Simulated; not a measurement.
**Two states of CrClO**

```
CELL_PARAMETERS angstrom
3.68984 0.00000 7.98525
0.00000 3.08712 0.00000
3.68984 0.00000 -7.98525
ATOMIC_POSITIONS crystal
Cr 0.17600 0.25000 0.07400
Cr 0.67600 0.25000 0.57400
Cr 0.32400 0.75000 0.42600
Cr 0.82400 0.75000 0.92600
O 0.10750 0.75000 0.14250
O 0.60750 0.75000 0.64250
O 0.39250 0.25000 0.35750
O 0.89250 0.25000 0.85750
Cl 0.28500 0.75000 0.96500
Cl 0.78500 0.75000 0.46500
Cl 0.21500 0.25000 0.53500
Cl 0.71500 0.25000 0.03500
```

The numbers come from plane-wave PAW DFT: PBE, with U = 6.46 eV and J = 0.45 eV on Cr d (all-electron-ortho-atomic projectors), 420 eV, 3×6×3 Γ-centred k points, fermi-dirac occupations (width 0.0186 eV). Nothing was relaxed.

State A: Cr1 up, Cr2 up, Cr3 up, Cr4 up (collinear spin). State B: Cr1 up, Cr2 up, Cr3 up, Cr4 down (collinear spin).

Compare the two self-consistent states.

State A is lower by 5.8 meV an atom at zero smearing.

| state | free energy (meV/atom) | largest moment in a small sphere (μB) | net moment (μB/cell) | gap on mesh (eV) | pressure (GPa) | largest force (eV/Å) |
| --- | --- | --- | --- | --- | --- | --- |
| A | 0.0 | 2.38 | 12.00 | 2.42 | 22.2 | 2.90 |
| B | 5.8 | 2.36 | 6.00 | 2.75 | 22.1 | 2.91 |

Origin: a known structure type with other elements, at an estimated volume, so it need not be a known compound. Caveats: atoms or cell far from equilibrium; an odd or shifted mesh can miss the band edges, so this level's true gap may be smaller.

Time and hardware: of two timed runs behind this (inputs of 12 atoms), the shorter took 71 s of wall time and the longer 80 s, on 2 threads (processor not recorded). The program was a development build.
